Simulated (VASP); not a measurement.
# MgTe (F-43m) in VASP: further runs

Aim: see how the results for MgTe move with the level of theory and the settings. Levels: r2SCAN, LDA. Tasks: relaxation of cell and atoms.

Everything below comes from runs of VASP 6.6.1. Logs are shortened: lines on timing, memory, paths and dates and some standing lists are left out, and cuts for length are marked.

## Step 1: The structure

It takes space group F-43m (No. 216, cubic). Conventional cell: a = 6.460 Å, b = 6.460 Å, c = 6.460 Å, α = 90.00°, β = 90.00°, γ = 90.00°. Mg (site symmetry -43m) is surrounded by 4 Te at 2.80 Å. Te (site symmetry -43m) has 4 Mg at 2.80 Å as nearest neighbours.

The cell was built by a generator and needn't be a form met in nature.

## Step 2: Relaxation of cell and atoms, r2SCAN

Input file INCAR:

```
ALGO = Normal
EDIFF = 1E-7
EDIFFG = -0.005
ENCUT = 600
IBRION = 2
ISIF = 3
ISMEAR = 0
LASPH = T
LCHARG = F
LMIXTAU = T
LREAL = F
LWAVE = F
METAGGA = R2SCAN
NELM = 80
NSW = 90
PREC = Accurate
SIGMA = 0.03
```

Input file KPOINTS:

```
k-points
0
Gamma
  8 8 8
```

Input file POSCAR:

```
MgTe                                    
1.0
   -0.0000000000      3.2299084928      3.2299084928
    3.2299084928      0.0000000000      3.2299084928
    3.2299084928      3.2299084928     -0.0000000000
  Mg              Te            
     1     1
Direct
     1.0000000000000000    0.0000000000000000    1.0000000000000000
     0.2500000000000000    0.2500000000000000    0.2500000000000000
```

Potentials or basis: VASP PAW PBE potentials, release 64 (Mg, Te).

Launch:

```console
> cat potpaw_PBE.64/Mg/POTCAR potpaw_PBE.64/Te/POTCAR > POTCAR
> mpirun -np 1 vasp_std > vasp.out
```

OUTCAR:

```text
EDIFF = 1E-7
   EDIFFG = -0.005
   ENCUT = 600
   IBRION = 2
   ISIF = 3
   ISMEAR = 0
   LASPH = T
   LREAL = F
   METAGGA = R2SCAN
   NELM = 80
   NSW = 90
   PREC = Accurate

 ion  position               nearest neighbor table
   1  0.000  0.000  0.000-   2 2.80   2 2.80   2 2.80   2 2.80
   2  0.250  0.250  0.250-   1 2.80   1 2.80   1 2.80   1 2.80

  LATTYP: Found a face centered cubic cell.
 ALAT       =     6.4598169856

  Lattice vectors:

 A1 = (   0.0000000000,   3.2299084928,   3.2299084928)
 A2 = (   3.2299084928,   0.0000000000,   3.2299084928)
 A3 = (   3.2299084928,   3.2299084928,   0.0000000000)

Analysis of symmetry for initial positions (statically):
=====================================================================
 Subroutine PRICEL returns:
 Original cell was already a primitive cell.

 Routine SETGRP: Setting up the symmetry group for a
 face centered cubic supercell.

 Subroutine GETGRP returns: Found 24 space group operations
 (whereof 24 operations were pure point group operations)
 out of a pool of 48 trial point group operations.

The static configuration has the point symmetry T_d .

Analysis of symmetry for dynamics (positions and initial velocities):
=====================================================================
 Subroutine PRICEL returns:
 Original cell was already a primitive cell.

 Routine SETGRP: Setting up the symmetry group for a
 face centered cubic supercell.

 Subroutine GETGRP returns: Found 24 space group operations
 (whereof 24 operations were pure point group operations)
 out of a pool of 48 trial point group operations.

The dynamic configuration has the point symmetry T_d .

 Subroutine INISYM returns: Found 24 space group operations
 (whereof 24 operations are pure point group operations),
 and found     1 'primitive' translations

----------------------------------------------------------------------------------------

                                     Primitive cell

  volume of cell :      67.3908

  direct lattice vectors                    reciprocal lattice vectors
     0.000000000  3.229908493  3.229908493    -0.154803147  0.154803147  0.154803147
     3.229908493  0.000000000  3.229908493     0.154803147 -0.154803147  0.154803147
     3.229908493  3.229908493  0.000000000     0.154803147  0.154803147 -0.154803147

  length of vectors
     4.567780396  4.567780396  4.567780396     0.268126916  0.268126916  0.268126916

  position of ions in fractional coordinates (direct lattice)
     0.000000000  0.000000000  0.000000000
     0.250000000  0.250000000  0.250000000

[... 84 lines left out ...]
   POTIM  = 0.5000    time-step for ionic-motion
   TEBEG  =    0.0;   TEEND  =   0.0 temperature during run
   PSTRESS=    0.0 pullay stress
   NELECT =       8.0000    total number of electrons
   NUPDOWN=      -1.0000    fix difference up-down
   EMIN   =  10.00;   EMAX   =-10.00  energy-range for DOS
   EFERMI =   0.00;   METHOD = LEGACY
   ISMEAR =     0;   SIGMA  =   0.03  broadening in eV -4-tet -1-fermi 0-gaus
   EFERMI_NEDOS =   21; number of points for ismear=-14 and -15
   IALGO  =     38    algorithm
   IMIX   =      4    mixing-type and parameters
     AMIX     =   0.40;   BMIX     =  1.00
     AMIX_MAG =   1.60;   BMIX_MAG =  1.00
  volume/ion in A,a.u.               =      33.70       227.39
  Fermi-wavevector in a.u.,A,eV,Ry     =   0.804584  1.520443  8.807800  0.647355
  Thomas-Fermi vector in A             =   1.912668
   LORBIT       =      0    0 simple, 1 ext, 2 COOP (PROOUT), +10 PAW based schemes
   METAGGA = R2SCAN    functional components
   LHFCALC =     F    Hartree Fock is set to
   AEXX    =    0.0000 exact exchange contribution
   IVDW    =     0    specifies the selected vdW correction
   LEPSILON=     F    determine dielectric tensor
   LRPA    =     F    only Hartree local field effects (RPA)
 conjugate gradient relaxation of ions
 non-spin polarized calculation
 Gauss-broadening in eV      SIGMA  =   0.03
  energy-cutoff  :      600.00
  volume of cell :       67.39
 maximum number of plane-waves:      2272
   NGX = 19   NGY = 19   NGZ = 19

 number of electron       8.0000000 magnetization

 Free energy of the ion-electron system (eV)
  ---------------------------------------------------
  ext. energy  EPLUGINS =         0.00000000
  ---------------------------------------------------
  free energy    TOTEN  =       -31.67984290 eV

  energy without entropy =      -31.67984290  energy(sigma->0) =      -31.67984290

 E-fermi :   1.7806     XC(G=0):  -8.1956

 val. band max:        1.6346527179   @ k =   0.0000   0.0000   0.0000
 cond. band min:       4.7373168668   @ k =   0.0000   0.0000   0.0000
 fundamental gap:      3.1026641489
 Fermi energy:         1.7806010115

 k-point     1 :       0.0000    0.0000    0.0000
  band No.  band energies     occupation
      1      -8.8674      2.00000
      2       1.6347      2.00000
      3       1.6347      2.00000
      4       1.6347      2.00000
      5       4.7373      0.00000
      6       7.6191      0.00000
      7       7.6191      0.00000
      8       7.6191      0.00000
[... 243 lines left out ...]
 k-point    24 :      -0.3750    0.2500    0.1250
  band No.  band energies     occupation
      1      -8.1368      2.00000
      2      -1.3272      2.00000
      3       0.1691      2.00000
      4       0.8515      2.00000
      5       6.4871      0.00000
      6       6.9908      0.00000
      7       8.8946      0.00000
      8       9.4166      0.00000

 [... further k-points ...]

------------------------ aborting loop because EDIFF is reached ----------------------------------------

  FORCE on cell =-STRESS in cart. coord.  units (eV):
  Direction    XX          YY          ZZ          XY          YZ          ZX
  --------------------------------------------------------------------------------------
  -------------------------------------------------------------------------------------
  Total        0.0027642      0.0027642      0.0027642      0.0000000      0.0000000      0.0000000
  in kB        0.0657172      0.0657172      0.0657172      0.0000000      0.0000000      0.0000000
  external PRESSURE =       0.0657172 kB  Pullay stress =       0.0000000 kB

 VOLUME and BASIS-vectors are now :
 -----------------------------------------------------------------------------
  energy-cutoff  :      600.00
  volume of cell :       67.39
      direct lattice vectors                 reciprocal lattice vectors
     0.000000000  3.229908493  3.229908493    -0.154803147  0.154803147  0.154803147
     3.229908493  0.000000000  3.229908493     0.154803147 -0.154803147  0.154803147
     3.229908493  3.229908493  0.000000000     0.154803147  0.154803147 -0.154803147

 POSITION                                       TOTAL-FORCE (eV/Angst)
 -----------------------------------------------------------------------------------
      0.00000      0.00000      0.00000        -0.000000     -0.000000     -0.000000
      1.61495      1.61495      1.61495         0.000000      0.000000      0.000000
 -----------------------------------------------------------------------------------
    total drift:                               -0.000002     -0.000002     -0.000002

  FREE ENERGIE OF THE ION-ELECTRON SYSTEM (eV)
  ---------------------------------------------------
  free  energy   TOTEN  =       -31.6798429001 eV

  energy  without entropy=      -31.6798429001  energy(sigma->0) =      -31.67984290

 reached required accuracy - stopping structural energy minimisation
```

Run time: 1.7 min. Hardware: 1 thread of AMD EPYC 7R13 (Zen 3), shared host; peak memory 0.2 GiB.

Results:

```yaml
Free_energy: -31.6798 eV
Pressure_after_relaxing: 0.0 GPa
Band_gap_on_the_k_mesh: 3.10 eV, direct
```

Final structure:
```
Mg Te
1.0
     0.00000    3.22991    3.22991
     3.22991    0.00000    3.22991
     3.22991    3.22991    0.00000
Mg Te
1 1
Cartesian
  0.0000 0.0000 0.0000
  1.6150 1.6150 1.6150
```

Caveat: the relaxation stopped at its first step, so nothing moved; the PAW data sets were made with another functional, which shifts forces and pressure a little; spin-orbit coupling is left out, which moves the levels of the heavy elements. A k mesh can miss the band edges.

## Step 3: Relaxation of cell and atoms, LDA

Input file INCAR:

```
SYSTEM = MgTe
PREC     = Accurate       ! precision mode
ENCUT    = 600            ! plane-wave cutoff, eV
EDIFF    = 1E-6           ! SCF threshold, eV
ISMEAR   = 0              ! smearing method
SIGMA    = 0.03           ! smearing width, eV
LREAL    = .False.        ! projectors in reciprocal space
LASPH    = .True.         ! aspherical terms in the spheres
NELM     = 80             ! most SCF steps
ALGO     = Normal         ! electronic algorithm
ISIF     = 3              ! what is computed and relaxed
LWAVE    = .False.        ! write WAVECAR
LCHARG   = .False.        ! write CHGCAR
GGA      = CA             ! functional
IBRION   = 2              ! ionic algorithm
NSW      = 90             ! ionic steps
EDIFFG   = -0.01          ! ionic threshold
```

Input file KPOINTS:

```
regular mesh
0
Gamma
  8 8 8
  0 0 0
```

Input file POSCAR:

```
MgTe
1.0
    0.0000000000      3.2319988200      3.2319988200
    3.2319988200      0.0000000000      3.2319988200
    3.2319988200      3.2319988200      0.0000000000
Mg Te
1 1
Direct
    0.0000000000      0.0000000000      0.0000000000
    0.2500000000      0.2500000000      0.2500000000
```

Potentials or basis: VASP PAW LDA potentials, release 64 (Mg, Te).

Launch:

```console
> cat potpaw_LDA.64/Mg/POTCAR potpaw_LDA.64/Te/POTCAR > POTCAR
> mpirun -np 1 vasp_std > vasp.out
```

Run time: 63 s. Hardware: 1 thread of Intel Xeon Platinum 8375C at 2.90GHz (Ice Lake), shared host; peak memory 0.2 GiB.

It converged, with:

| Quantity | Value |
| --- | --- |
| Free energy | -7.3069 eV |
| Relaxed volume | 32.26 Å³/atom |
| Relaxed cell | a = 4.502 Å, b = 4.502 Å, c = 4.502 Å, α = 60.00°, β = 60.00°, γ = 60.00° |
| Space group after relaxing (to 0.05 Å) | F-43m (No. 216) |
| Energy gained by relaxing | 7.9 meV/atom |
| Ionic steps | 3 |
| Pressure after relaxing | 0.0 GPa |
| Band gap on the k mesh | 2.41 eV, direct |

Step by step:
```tsv
step	energy change (eV)	largest force (eV/Å)	pressure (GPa)	volume (Å³)
1	0.0000	0.0000	-1.62	67.52
2	-0.0157	0.0000	0.18	64.23
3	-0.0159	0.0000	0.00	64.51
```

Final structure:
```
Mg Te
1.0
     0.00000    3.18326    3.18326
     3.18326    0.00000    3.18326
     3.18326    3.18326    0.00000
Mg Te
1 1
Cartesian
  0.0000 0.0000 0.0000
  1.5916 1.5916 1.5916
```

Levels at points of the mesh, in eV from the valence-band top:
| k point | band 1 | band 2 | band 3 | band 4 | band 5 | band 6 | band 7 | band 8 |
| --- | --- | --- | --- | --- | --- | --- | --- | --- |
| (0.00, 0.00, 0.00) | -10.40 | 0.00 | 0.00 | 0.00 | 2.41 | 5.43 | 5.43 | 5.43 |
| (0.50, 0.00, 0.00) | -9.75 | -3.42 | -0.44 | -0.44 | 3.17 | 5.46 | 5.46 | 7.24 |
| (0.50, 0.50, 0.00) | -9.52 | -3.22 | -1.26 | -1.26 | 2.64 | 3.43 | 9.72 | 9.72 |

Caveat: spin-orbit coupling is left out, which moves the levels of the heavy elements. A k mesh can miss the band edges.

## Step 4: Relaxation of cell and atoms, LDA

This run uses another cell than the first one, of 32.26 Å³/atom, 0.957 times its volume.

INCAR, as its differences from that of step 3:

```diff
@@ -3,3 +3,3 @@
 ENCUT    = 600            ! plane-wave cutoff, eV
-EDIFF    = 1E-6           ! SCF threshold, eV
+EDIFF    = 1E-7           ! SCF threshold, eV
 ISMEAR   = 0              ! smearing method
@@ -16,2 +16,2 @@
 NSW      = 90             ! ionic steps
-EDIFFG   = -0.01          ! ionic threshold
+EDIFFG   = -0.005         ! ionic threshold
```

KPOINTS is that of step 3.

Input file POSCAR:

```
MgTe                                    
1.0
    0.0000000000      3.1832629863      3.1832629863
    3.1832629863     -0.0000000000      3.1832629863
    3.1832629863      3.1832629863      0.0000000000
  Mg              Te            
     1     1
Direct
     0.0000000000000000    0.0000000000000000    0.0000000000000000
     0.2500000000000000    0.2500000000000000    0.2500000000000000
```

Potentials or basis: VASP PAW LDA potentials, release 64 (Mg, Te).

Launch:

```console
> cat potpaw_LDA.64/Mg/POTCAR potpaw_LDA.64/Te/POTCAR > POTCAR
> mpirun -np 1 vasp_std > vasp.out
```

OUTCAR:

```text
SYSTEM = MgTe
   PREC = Accurate
   ENCUT = 600
   EDIFF = 1E-7
   ISMEAR = 0
   LREAL = .False.
   LASPH = .True.
   NELM = 80
   ISIF = 3
   GGA = CA
   IBRION = 2
   NSW = 90
   EDIFFG = -0.005

 ion  position               nearest neighbor table
   1  0.000  0.000  0.000-   2 2.76   2 2.76   2 2.76   2 2.76
   2  0.250  0.250  0.250-   1 2.76   1 2.76   1 2.76   1 2.76

  LATTYP: Found a face centered cubic cell.
 ALAT       =     6.3665259726

  Lattice vectors:

 A1 = (   0.0000000000,   3.1832629863,   3.1832629863)
 A2 = (   3.1832629863,   0.0000000000,   3.1832629863)
 A3 = (   3.1832629863,   3.1832629863,   0.0000000000)

Analysis of symmetry for initial positions (statically):
=====================================================================
 Subroutine PRICEL returns:
 Original cell was already a primitive cell.

 Routine SETGRP: Setting up the symmetry group for a
 face centered cubic supercell.

 Subroutine GETGRP returns: Found 24 space group operations
 (whereof 24 operations were pure point group operations)
 out of a pool of 48 trial point group operations.

[... 170 lines left out ...]

 k-point     1 :       0.0000    0.0000    0.0000
  band No.  band energies     occupation
      1      -8.3539      2.00000
      2       2.0434      2.00000
      3       2.0434      2.00000
      4       2.0434      2.00000
      5       4.4535      0.00000
      6       7.4762      0.00000
      7       7.4762      0.00000
      8       7.4762      0.00000
[... 243 lines left out ...]
 k-point    24 :      -0.3750    0.2500    0.1250
  band No.  band energies     occupation
      1      -7.5934      2.00000
      2      -1.0895      2.00000
      3       0.4697      2.00000
      4       1.2097      2.00000
      5       6.3372      0.00000
      6       6.8251      0.00000
      7       8.7607      0.00000
      8       9.2724      0.00000

 [... further k-points ...]

------------------------ aborting loop because EDIFF is reached ----------------------------------------

  FORCE on cell =-STRESS in cart. coord.  units (eV):
  Direction    XX          YY          ZZ          XY          YZ          ZX
  --------------------------------------------------------------------------------------
  -------------------------------------------------------------------------------------
  Total        0.0015825      0.0015825      0.0015825      0.0000000      0.0000000      0.0000000
  in kB        0.0393022      0.0393022      0.0393022      0.0000000      0.0000000      0.0000000
  external PRESSURE =       0.0393022 kB  Pullay stress =       0.0000000 kB

 VOLUME and BASIS-vectors are now :
 -----------------------------------------------------------------------------
  energy-cutoff  :      600.00
  volume of cell :       64.51
      direct lattice vectors                 reciprocal lattice vectors
     0.000000000  3.183262986  3.183262986    -0.157071534  0.157071534  0.157071534
     3.183262986  0.000000000  3.183262986     0.157071534 -0.157071534  0.157071534
     3.183262986  3.183262986  0.000000000     0.157071534  0.157071534 -0.157071534

 POSITION                                       TOTAL-FORCE (eV/Angst)
 -----------------------------------------------------------------------------------
      0.00000      0.00000      0.00000        -0.000000     -0.000000     -0.000000
      1.59163      1.59163      1.59163         0.000000      0.000000      0.000000
 -----------------------------------------------------------------------------------
    total drift:                                0.000000      0.000000      0.000000

  FREE ENERGIE OF THE ION-ELECTRON SYSTEM (eV)
  ---------------------------------------------------
  free  energy   TOTEN  =        -7.3068429860 eV

  energy  without entropy=       -7.3068429860  energy(sigma->0) =       -7.30684299

 reached required accuracy - stopping structural energy minimisation
```

OSZICAR:

```text
N       E                     dE             d eps       ncg     rms          rms(c)
DAV:   1     0.252045873464E+02    0.25205E+02   -0.34058E+03   464   0.860E+02
DAV:   2    -0.629411591624E+01   -0.31499E+02   -0.30784E+02   544   0.906E+01
DAV:   3    -0.753175676995E+01   -0.12376E+01   -0.12376E+01   616   0.253E+01
DAV:   4    -0.754494104558E+01   -0.13184E-01   -0.13184E-01   688   0.289E+00
DAV:   5    -0.754498038724E+01   -0.39342E-04   -0.39342E-04   608   0.134E-01    0.298E+00
DAV:   6    -0.734815866888E+01    0.19682E+00   -0.37786E-01   488   0.263E+00    0.191E+00
DAV:   7    -0.730810021103E+01    0.40058E-01   -0.20642E-01   576   0.199E+00    0.932E-01
DAV:   8    -0.730687459271E+01    0.12256E-02   -0.71932E-03   504   0.520E-01    0.150E-01
DAV:   9    -0.730682475025E+01    0.49842E-04   -0.32534E-04   656   0.114E-01    0.615E-02
DAV:  10    -0.730684431478E+01   -0.19565E-04   -0.24430E-05   576   0.328E-02    0.207E-02
DAV:  11    -0.730684288689E+01    0.14279E-05   -0.64060E-06   560   0.113E-02    0.321E-03
DAV:  12    -0.730684298603E+01   -0.99138E-07   -0.25237E-07   616   0.337E-03
   1 F= -.73068430E+01 E0= -.73068430E+01  d E =-.730684E+01
```

CONTCAR:

```text
MgTe
   1.00000000000000
     0.0000000000000000    3.1832629862999999    3.1832629862999999
     3.1832629862999999    0.0000000000000000    3.1832629862999999
     3.1832629862999999    3.1832629862999999    0.0000000000000000
  Mg              Te
     1     1
Direct
     0.0000000000000000    0.0000000000000000    0.0000000000000000
     0.2500000000000000    0.2500000000000000    0.2500000000000000

  0.00000000E+00  0.00000000E+00  0.00000000E+00
  0.00000000E+00  0.00000000E+00  0.00000000E+00
```

It took 23 s on 1 thread of Intel Xeon Platinum 8375C at 2.90GHz (Ice Lake), shared host; peak memory 0.18 GiB.

What came out:

```
Free energy             : -7.3068 eV
Pressure after relaxing : 0.0 GPa
Band gap on the k mesh  : 2.41 eV, direct
```

Final structure:
```
Mg Te
1.0
     0.00000    3.18326    3.18326
     3.18326    0.00000    3.18326
     3.18326    3.18326    0.00000
Mg Te
1 1
Direct
  0.00000 0.00000 0.00000
  0.25000 0.25000 0.25000
```

Caveat: the relaxation stopped at its first step, so nothing moved; spin-orbit coupling is left out, which moves the levels of the heavy elements. A k mesh can miss the band edges.
